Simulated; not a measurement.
This is a single-point calculation with a plane-wave code on a 6-atom cell of ZrTiO4 built on the anatase structure (relaxed group I-4m2); the level of theory is HSE06. The cell was relaxed beforehand with r2SCAN.

Input file:
```yaml
crystal:
  lattice:
    - [-1.9477157916, 1.9477157916, 5.0857033498]
    - [1.9477157916, -1.9477157916, 5.0857033498]
    - [1.9477157916, 1.9477157916, -5.0857033498]
  atoms:
    - { symbol: Ti, position: [0.0, 0.0, 0.0] }
    - { symbol: Zr, position: [0.75, 0.25, 0.5] }
    - { symbol: O, position: [0.9640387757, 0.4640387757, 0.5] }
    - { symbol: O, position: [0.1934728594, 0.1934728594, 0.0] }
    - { symbol: O, position: [0.5359612243, 0.0359612243, 0.5] }
    - { symbol: O, position: [0.8065271406, 0.8065271406, 0.0] }
kpoints:
  mp_grid: { grid: [6, 6, 6] }
  band_path:
    path:
      - [0.0, 0.0, 0.0]
      - [0.0, 0.0, 0.5]
      - [0.25, 0.25, 0.25]
      - [0.0, 0.5, 0.0]
      - [0.5, 0.5, -0.5]
      - [0.2866681612, 0.7133318388, -0.2866681612]
      - [-0.2866681612, 0.2866681612, 0.2866681612]
      - [-0.0733363223, 0.0733363223, 0.5]
      - [0.5, 0.5, -0.0733363223]
    npoints: 1
hamiltonian:
  xc: hse06
scf:
  occupations: { method: fixed }
  n_extra_bands: 5
output:
  forces: true
  stress: true
  eigenvalues: true
  write_density: true
  write_potential: true
  elf: true
  volumetric_format: npy
```

Run as `dft run input.yaml --threads 4 --pin off --max-ram 6451MiB --backend cpu --events-out ev --progress --plain --runs-dir out`. It took 2.6 min on 4 threads of Arm Neoverse V2 (shared host); peak host memory 3.8 GiB.

Question: What will the output look like, and what does it show?

Answer: Main lines of the log:
```
scf.n_extra_bands = 5 over 24 filled bands (N_el = 48.0): the run solves 29 bands
Functional definition: HSE06
Crystal: 6 atoms, lattice volume = 77.172 Å³
Basis set: ecut = 420 eV, 1549 PW (Γ)
Symmetry: 8 space group operations
Space group: I-4m2 (ITA 119)
k-points: 30 of 216 (time reversal used)
Exchange kernel: α = 0.2500, screened, ω = 0.2079 Å⁻¹, Wigner–Seitz truncation, v(0) = 1046.7791 eV·Å³, q-mesh 6×6×6
hybrid outer 1: dexx = +4.463e-2 eV, tail = 9.87e-5 eV
hybrid outer 2: dexx = +2.474e-6 eV, tail = 3.41e-8 eV, Δε = 3.10e-3 eV, ΔF = 1.40e-2 eV/Å
hybrid outer 3: dexx = +2.508e-9 eV, tail = 1.41e-9 eV, Δε = 1.21e-4 eV, ΔF = 1.19e-4 eV/Å
hybrid SCF converged: 3 outer / 15 inner (+3 warm-up)
Free energy (F): -8963.932237 eV
Fermi energy:    6.433633 eV
--- Forces (eV/Å), atoms counted from 1 ---
  atom   1  Ti      0.00000      0.00000      0.00000
  atom   2  Zr      0.00000      0.00000      0.00000
  atom   3  O       0.00000      0.00000    -0.12403
  atom   4  O       0.00000      0.00000    -0.13286
  atom   5  O       0.00000      0.00000      0.12403
  atom   6  O       0.00000      0.00000      0.13286
--- Stress (GPa, compression-positive) ---
       -2.047590       0.000000       0.000000
        0.000000      -2.047590       0.000000
        0.000000       0.000000      -2.630482
  P = ⅓ Tr σ = -2.2419 GPa (-22.419 kbar)
```
Only the leading digits can be foreseen; the rest is this run's record.

The file bands.tsv (bands near the Fermi energy, numbered from 0, rounded):
```tsv
# k_distance	band_19	band_20	band_21	band_22	band_23	band_24	band_25	band_26	band_27
# fermi_ev = 6.433633
# [0, 0, 0] at k_distance = 0.000000
# [0, 0, 0.5] at k_distance = 1.140537
# [0.25, 0.25, 0.25] at k_distance = 1.449402
# [0, 0.5, 0] at k_distance = 2.255883
# [0.5, 0.5, -0.5] at k_distance = 3.119486
# [0.2866681612, 0.7133318388, -0.2866681612] at k_distance = 3.807678
# [-0.2866681612, 0.2866681612, 0.2866681612] at k_distance = 4.469161
# [-0.0733363223, 0.0733363223, 0.5] at k_distance = 5.157354
# [0.5, 0.5, -0.0733363223] at k_distance = 5.818837
# levels_relative_to = fermi_ev
0.000	-1.128	-1.128	-1.114	-0.495	-0.495	3.734	5.262	5.262	5.717
1.141	-2.509	-2.270	-2.264	-0.664	0.000	4.970	5.283	5.723	6.467
1.449	-2.909	-2.099	-1.450	-1.070	-0.060	5.092	5.173	5.888	6.049
2.256	-2.066	-1.854	-1.144	-0.962	-0.874	4.895	5.171	5.332	6.100
3.119	-1.350	-1.350	-1.244	-0.232	-0.232	3.832	5.241	5.241	5.569
3.808	-1.862	-1.495	-1.260	-0.919	-0.915	4.878	5.124	5.289	6.154
4.469	-1.862	-1.495	-1.260	-0.919	-0.915	4.878	5.124	5.289	6.154
5.157	-2.800	-2.184	-1.951	-0.672	-0.040	4.923	5.224	5.698	6.464
5.819	-2.800	-2.184	-1.951	-0.672	-0.040	4.923	5.224	5.698	6.464
```
In order the rows are Γ, X, P, N, M, S, S₀, R, G.

Planar averages along the third cell vector, from rho_z.tsv and v_z.tsv (valence density with its augmentation; electrostatic potential energy of an electron, of which only differences have a meaning):
```tsv
z (Å)	ρ (e/Å³)	v_es (eV)
0.00	0.903	3.17
0.43	0.797	3.80
0.72	0.640	4.72
1.16	0.426	6.27
1.45	0.382	6.72
1.88	0.482	5.02
2.31	0.676	2.80
2.60	0.772	1.71
3.04	0.798	1.41
3.33	0.730	2.18
3.76	0.545	4.26
4.19	0.396	6.39
4.48	0.392	6.65
4.92	0.556	5.24
5.21	0.723	4.23
5.64	0.891	3.24
```

HSE06 gives an indirect gap of 3.73 eV, from X to Γ; the least direct gap is 4.06 eV at M. The gap is the least over the mesh and the extra points. The mean pressure at these positions is -2.2 GPa, compression counted positive. The stress of a hybrid is loosely converged here. The largest force is 0.13 eV/Å.

Simulation only: spin-unpolarised, and no claim that this is the phase found in nature.
